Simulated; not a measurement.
Level of theory: DFT PBE, scalar-relativistic, plane waves, PAW. All cells share a 420 eV cutoff and Γ-centred k meshes spaced at most about 0.3 Å⁻¹ (about 0.25 or finer for metals, 2π included). No spin polarisation in the final relaxations.

Temperature and zero-point effects are left out.

Two forms of CaBW were relaxed alike.

1. Space group P4/nmm (No. 129), tetragonal, a = 4.231 Å, c = 6.636 Å. Ca has 1 W at 2.79 Å, 4 B at 3.15 Å, 4 W at 3.53 Å and 4 Ca at 3.58 Å; B has 4 W at 2.16 Å, 4 B at 2.99 Å and 4 Ca at 3.15 Å; around W lie 4 B at 2.16 Å, 1 Ca at 2.79 Å, 4 W at 3.13 Å and 4 Ca at 3.53 Å.

2. Space group P6_3/mmc (No. 194), hexagonal, a = 3.680 Å, c = 9.778 Å. Ca has 6 W at 3.24 Å, 6 B at 3.24 Å and 6 Ca at 3.68 Å; B is surrounded by 3 W at 2.12 Å and 6 Ca at 3.24 Å; around W lie 3 B at 2.12 Å, 6 Ca at 3.24 Å and 6 W at 3.68 Å.

Task: Which would you expect to be lower, and how large is the difference?

Result: Cell 1 is lower, by 0.32 eV/atom. Cell 1 has space group P4/nmm (No. 129), 19.8 Å³/atom and no gap on its mesh; cell 2 has space group P6_3/mmc (No. 194), 19.1 Å³/atom and no gap. Counting B atoms around Ca and W (those within 1.25 times the shortest such distance or 1.15 times the sum of covalent radii, 1.27 where that leaves under three; the shortest distance is added where it exceeds 1.18 times the sum of covalent radii), cell 1 has Ca 4 from 3.2 Å, W 4 and cell 2 has Ca 6 from 3.2 Å, W 3. The lower one is the more open, so pressure narrows the difference. Even the lower one lies +0.29 eV/atom against the reference forms of the elements (uncorrected), so neither is stable at this level. Both come from invented guesses. A third cell relaxed alike, in P4/mmm, lies 242 meV/atom below the lower of the two.

These runs have no spin–orbit coupling, which can matter for W. Cells relaxed within their symmetry can be saddle points.

Cost: 3 of the runs behind this (PBE cell relaxation; inputs of 3 to 6 atoms) took 11 to 62 s of wall time each, on one thread of Intel Xeon 6975P-C (Granite Rapids). Launch command: `dft run input.yaml --threads 1 --pin off --max-ram 2560MiB --backend cpu --events-out ev --progress --plain --runs-dir out`. The hosts were shared, and the program was a development build.
